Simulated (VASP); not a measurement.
# LuAs in VASP: one cell, several levels of theory

Aim: gap, levels, forces and stress of zincblende LuAs, under -3.6 % equal strain in all directions at fixed geometry. Runs: PBE, r2SCAN. The results are then set beside those of the unnamed code for the same cell. This is a trial cell built on a prototype, not taken from a measured structure, and it needn't be the compound's ground state.

The runs shown are made with VASP 6.6.1. PAW datasets, plane waves. Spin-unpolarised throughout. Whether this structure exists isn't addressed.

## 1. Starting point

The cell comes from an earlier relaxation with r2SCAN in another program.

The symmetry is F-43m (No. 216, cubic); a = 6.083 Å in the conventional setting, 28.14 Å³ an atom. Near Lu stand 4 As at 2.63 Å; near As stand 4 Lu at 2.63 Å.

Structure file:

```xyz
2
Lattice="0.0000 3.0415 3.0415 3.0415 0.0000 3.0415 3.0415 3.0415 0.0000" Properties=species:S:1:pos:R:3 pbc="T T T"
Lu    0.0000    0.0000    0.0000
As    1.5207    1.5207    1.5207
```

## 2. PBE at this geometry

The input, INCAR:

```
ENCUT = 520.000000
SIGMA = 0.020000
EDIFF = 1.00e-07
GGA = PE
PREC = Accurate
IBRION = -1
ISIF = 2
ISMEAR = -1
NBANDS = 14
NELM = 120
NSW = 0
LASPH = .TRUE.
LCHARG = .FALSE.
LWAVE = .FALSE.
LREAL = .FALSE.
```

The input, KPOINTS:

```
KPOINTS created by Atomic Simulation Environment
0
Gamma
8 8 8
0 0 0
```

The input, KPOINTS_OPT:

```
special points
6
Reciprocal
0.0000000000 0.0000000000 0.0000000000 1
-0.5000000000 -0.5000000000 0.0000000000 1
-0.3750000000 -0.3750000000 0.2500000000 1
-0.3750000000 0.0000000000 0.3750000000 1
0.0000000000 0.0000000000 0.5000000000 1
-0.5000000000 -0.2500000000 0.2500000000 1
```

The input, POSCAR:

```
Lu As
 1.0000000000000000
     0.0000000000000000    3.0414704692000001    3.0414704692000001
     3.0414704692000001    0.0000000000000000    3.0414704692000001
     3.0414704692000001    3.0414704692000001    0.0000000000000000
 Lu  As
   1   1
Cartesian
  0.0000000000000000  0.0000000000000000  0.0000000000000000
  1.5207352346000000  1.5207352346000000  1.5207352346000000
```

The run uses the recommended PBE PAW datasets (14 valence electrons a neutral cell).

Started as:

```sh
mpirun -np 1 vasp_std
```

Printed to the terminal (iteration lines stand in OSZICAR):

```text
POSCAR found type information on POSCAR LuAs
 POSCAR found :  2 types and       2 ions
 LDA part: xc-table for (Slater+PW92), standard interpolation
 POSCAR, INCAR and KPOINTS ok, starting setup
 FFT: planning ... GRIDC
 FFT: planning ... GRID_SOFT
 FFT: planning ... GRID
 WAVECAR not read
 entering main loop
 Start KPOINTS_OPT (optional k-point list driver)
k-point batch [1-6\6]
```

OSZICAR:

```text
N       E                     dE             d eps       ncg     rms          rms(c)
DAV:   1     0.436378319509E+02    0.43638E+02   -0.62789E+03  1218   0.991E+02
DAV:   2    -0.936175758279E+01   -0.53000E+02   -0.49403E+02  1380   0.372E+02
DAV:   3    -0.115002149672E+02   -0.21385E+01   -0.21298E+01  1238   0.518E+01
DAV:   4    -0.115152335416E+02   -0.15019E-01   -0.15010E-01  1148   0.313E+00
DAV:   5    -0.115154690475E+02   -0.23551E-03   -0.23547E-03  1176   0.368E-01    0.233E+01
DAV:   6    -0.108900103976E+02    0.62546E+00   -0.93607E-01  1356   0.101E+01    0.146E+01
DAV:   7    -0.108638550964E+02    0.26155E-01   -0.51792E-01  1364   0.786E+00    0.275E+00
DAV:   8    -0.108503047630E+02    0.13550E-01   -0.72384E-02  1410   0.330E+00    0.102E-01
DAV:   9    -0.108505240969E+02   -0.21933E-03   -0.28399E-03  1294   0.466E-01    0.106E-01
DAV:  10    -0.108507546479E+02   -0.23055E-03   -0.58390E-04  1362   0.206E-01    0.141E-01
DAV:  11    -0.108507249055E+02    0.29742E-04   -0.17449E-04  1368   0.176E-01    0.323E-02
DAV:  12    -0.108507264610E+02   -0.15554E-05   -0.11626E-05  1226   0.226E-02    0.920E-03
DAV:  13    -0.108507264345E+02    0.26496E-07   -0.31181E-07  1362   0.608E-03
   1 F= -.10850726E+02 E0= -.10850726E+02  d E =-.166186E-11
       N       E                     dE             ncg
DAV:   1     0.166525962143E+03   -0.29779E+04      252
DAV:   2    -0.129024070841E+03   -0.29555E+03      282
DAV:   3    -0.140018318569E+03   -0.10994E+02      264
DAV:   4    -0.140090682186E+03   -0.72364E-01      210
DAV:   5    -0.140093157733E+03   -0.24755E-02      252
DAV:   6    -0.140093200640E+03   -0.42907E-04      234
DAV:   7    -0.140093201556E+03   -0.91604E-06      276
DAV:   8    -0.140093201560E+03   -0.42753E-08      138
```

The lines after F= are the extra pass for the points of KPOINTS_OPT, at fixed density; their E is not a total energy.

Parts of OUTCAR:

```text
k-points           NKPTS =     29   k-points in BZ     NKDIM =     29   number of bands    NBANDS=     14

   NELECT =      14.0000    total number of electrons

   dimension x,y,z NGX =    32 NGY =   32 NGZ =   32
   dimension x,y,z NGXF=    64 NGYF=   64 NGZF=   64

  energy-cutoff  :      520.00
  volume of cell :       56.27
      direct lattice vectors                 reciprocal lattice vectors
     0.000000000  3.041470469  3.041470469    -0.164394166  0.164394166  0.164394166
     3.041470469  0.000000000  3.041470469     0.164394166 -0.164394166  0.164394166
     3.041470469  3.041470469  0.000000000     0.164394166  0.164394166 -0.164394166

 k-points in reciprocal lattice and weights: KPOINTS created by Atomic Simulation Env
   0.00000000  0.00000000  0.00000000       0.002
   0.12500000  0.00000000  0.00000000       0.016
   0.25000000  0.00000000  0.00000000       0.016
   0.37500000  0.00000000  0.00000000       0.016
   0.50000000  0.00000000  0.00000000       0.008
   0.12500000  0.12500000  0.00000000       0.012
   0.25000000  0.12500000  0.00000000       0.047
   0.37500000  0.12500000  0.00000000       0.047
[... 21 more k-points ...]

 E-fermi :   1.9917

 k-point     1 :       0.0000    0.0000    0.0000
  band No.  band energies     occupation
      1     -24.1092      2.00000
      2     -24.1092      2.00000
      3     -24.1092      2.00000
      4      -8.2569      2.00000
      5       0.6860      2.00000
      6       0.6860      2.00000
      7       0.6860      2.00000
      8       4.4582      0.00000
      9       5.3769      0.00000
     10       5.3769      0.00000
     11       9.4623      0.00000
     12       9.4623      0.00000
     13       9.4623      0.00000
     14      11.4382      0.00000

 k-point     2 :       0.1250    0.0000    0.0000
  band No.  band energies     occupation
      1     -24.1210      2.00000
      2     -24.1109      2.00000
      3     -24.1109      2.00000
      4      -8.1367      2.00000
      5       0.2977      2.00000
      6       0.7483      2.00000
      7       0.7483      2.00000
      8       5.1397      0.00000
      9       5.2510      0.00000
     10       5.2510      0.00000
     11       8.9153      0.00000
     12       9.7615      0.00000
     13       9.7615      0.00000
     14      10.3095      0.00000

 k-point     3 :       0.2500    0.0000    0.0000
  band No.  band energies     occupation
      1     -24.1494      2.00000
      2     -24.1150      2.00000
      3     -24.1150      2.00000
      4      -7.8336      2.00000
      5      -0.3302      2.00000
      6       0.8821      2.00000
      7       0.8821      2.00000
      8       5.1648      0.00000
      9       5.1648      0.00000
     10       6.2255      0.00000
     11       7.6438      0.00000
     12       9.3546      0.00000
     13       9.3546      0.00000
     14       9.4660      0.00000

 k-point     4 :       0.3750    0.0000    0.0000
  band No.  band energies     occupation
      1     -24.1775      2.00000
      2     -24.1191      2.00000
      3     -24.1191      2.00000
      4      -7.5103      2.00000
      5      -0.7404      2.00000
      6       0.9841      2.00000
      7       0.9841      2.00000
      8       5.4473      0.00000
      9       5.4473      0.00000
     10       5.7168      0.00000
     11       7.1129      0.00000
     12       8.1615      0.00000
     13       8.1615      0.00000
     14      10.6496      0.00000

 k-point     5 :       0.5000    0.0000    0.0000
  band No.  band energies     occupation
      1     -24.1891      2.00000
      2     -24.1208      2.00000
      3     -24.1208      2.00000
      4      -7.3697      2.00000
      5      -0.8672      2.00000
      6       1.0149      2.00000
      7       1.0149      2.00000
      8       5.2157      0.00000
      9       5.8162      0.00000
     10       5.8162      0.00000
     11       7.0137      0.00000
     12       7.4320      0.00000
     13       7.4320      0.00000
     14      12.1677      0.00000

 k-point     6 :       0.1250    0.1250    0.0000
  band No.  band energies     occupation
      1     -24.1213      2.00000
      2     -24.1133      2.00000
      3     -24.1133      2.00000
      4      -8.0963      2.00000
      5       0.1868      2.00000
      6       0.7756      2.00000
      7       0.7756      2.00000
      8       4.8343      0.00000
      9       5.4078      0.00000
     10       5.5225      0.00000
     11       9.3333      0.00000
     12       9.3333      0.00000
     13       9.7131      0.00000
     14      10.0130      0.00000

 k-point     7 :       0.2500    0.1250    0.0000
  band No.  band energies     occupation
      1     -24.1424      2.00000
      2     -24.1179      2.00000
      3     -24.1170      2.00000
      4      -7.8528      2.00000
      5      -0.2862      2.00000
      6       0.8609      2.00000
      7       0.9001      2.00000
      8       4.5201      0.00000
      9       5.6054      0.00000
     10       6.4451      0.00000
     11       7.8905      0.00000
     12       8.8894      0.00000
     13       9.4157      0.00000
     14      10.2194      0.00000

 k-point     8 :       0.3750    0.1250    0.0000
  band No.  band energies     occupation
      1     -24.1692      2.00000
      2     -24.1224      2.00000
      3     -24.1220      2.00000
      4      -7.5324      2.00000
      5      -0.6453      2.00000
      6       0.8597      2.00000
      7       1.0252      2.00000
      8       4.6242      0.00000
      9       5.7985      0.00000
     10       5.9328      0.00000
     11       7.6265      0.00000
     12       7.9531      0.00000
     13       8.9820      0.00000
     14      10.3982      0.00000

 k-point     9 :       0.5000    0.1250    0.0000
  band No.  band energies     occupation
      1     -24.1851      2.00000
      2     -24.1273      2.00000
      3     -24.1232      2.00000
      4      -7.3265      2.00000
      5      -0.7605      2.00000
      6       0.7770      2.00000
      7       1.0849      2.00000
      8       4.7869      0.00000
      9       5.5103      0.00000
     10       5.8508      0.00000
     11       7.4604      0.00000
     12       7.6109      0.00000
     13       8.0412      0.00000
     14      12.0873      0.00000

 k-point    10 :      -0.3750    0.1250    0.0000
  band No.  band energies     occupation
      1     -24.1813      2.00000
      2     -24.1285      2.00000
      3     -24.1208      2.00000
      4      -7.3737      2.00000
      5      -0.7125      2.00000
      6       0.7429      2.00000
      7       1.0757      2.00000
      8       5.0740      0.00000
      9       5.2349      0.00000
     10       5.8274      0.00000
     11       7.4643      0.00000
     12       7.8502      0.00000
     13       8.2709      0.00000
     14      11.2665      0.00000

 k-point    11 :      -0.2500    0.1250    0.0000
  band No.  band energies     occupation
      1     -24.1604      2.00000
      2     -24.1250      2.00000
      3     -24.1162      2.00000
      4      -7.6411      2.00000
      5      -0.5000      2.00000
      6       0.7766      2.00000
      7       0.9884      2.00000
      8       4.8267      0.00000
      9       5.5405      0.00000
     10       6.1730      0.00000
     11       7.4771      0.00000
     12       8.4210      0.00000
     13       9.4806      0.00000
     14       9.8625      0.00000

 k-point    12 :      -0.1250    0.1250    0.0000
  band No.  band energies     occupation
      1     -24.1354      2.00000
      2     -24.1177      2.00000
      3     -24.1121      2.00000
      4      -7.9547      2.00000
      5      -0.0875      2.00000
      6       0.7836      2.00000
      7       0.8448      2.00000
      8       4.8939      0.00000
      9       5.3689      0.00000
     10       6.0069      0.00000
     11       8.2060      0.00000
     12       8.9118      0.00000
     13      10.2906      0.00000
     14      10.3136      0.00000

 k-point    13 :       0.2500    0.2500    0.0000
  band No.  band energies     occupation
      1     -24.1502      2.00000
      2     -24.1232      2.00000
      3     -24.1232      2.00000
      4      -7.6885      2.00000
      5      -0.5735      2.00000
      6       1.0305      2.00000
      7       1.0305      2.00000
      8       3.8845      0.00000
      9       5.9147      0.00000
     10       7.2410      0.00000
     11       7.8163      0.00000
     12       8.3102      0.00000
     13       8.3102      0.00000
     14      10.4780      0.00000

[... the tables of k-points 14 to 29 left out ...]

  Total        3.0446168      3.0446168      3.0446168      0.0000000     -0.0000000     -0.0000000
  in kB       86.6886857     86.6886857     86.6886857      0.0000000     -0.0000000     -0.0000000
  external PRESSURE =      86.6886857 kB  Pullay stress =       0.0000000 kB

 POSITION                                       TOTAL-FORCE (eV/Angst)
 -----------------------------------------------------------------------------------
      0.00000      0.00000      0.00000        -0.000000      0.000000      0.000000
      1.52074      1.52074      1.52074         0.000000     -0.000000     -0.000000
 -----------------------------------------------------------------------------------
    total drift:                               -0.000000     -0.000000     -0.000000

  FREE ENERGIE OF THE ION-ELECTRON SYSTEM (eV)
  ---------------------------------------------------
  free  energy   TOTEN  =       -10.8507264345 eV

  energy  without entropy=      -10.8507264345  energy(sigma->0) =      -10.85072643
```

Hardware: 1 MPI rank of Intel Xeon Platinum 8488C, shared host.

The levels at the points of KPOINTS_OPT are read from vasprun.xml.

Levels at the named points, in eV from the top of band v (v: the last filled band by count, c: the next):

| point | v−1 | v | c | c+1 |
| --- | --- | --- | --- | --- |
| Γ | -0.85 | -0.85 | 2.92 | 3.84 |
| X | 0.00 | 0.00 | 1.50 | 3.35 |
| U | -1.02 | -0.14 | 1.83 | 3.90 |
| K | -1.02 | -0.14 | 1.83 | 3.90 |
| L | -0.52 | -0.52 | 3.68 | 4.28 |
| W | -1.60 | -0.12 | 1.71 | 3.77 |

PBE gives a direct gap of 1.50 eV at X. Pressure: 8.67 GPa; the forces vanish within 0.01 eV/Å.

[end of part 1 of 2]

Wall time of the runs with 2 atoms in the input: PBE single point, 32 s; r2SCAN single point, 68 s. They ran on one MPI rank of Intel Xeon Platinum 8488C. This isn't a like-for-like benchmark. The machines were shared, so the times are rough.
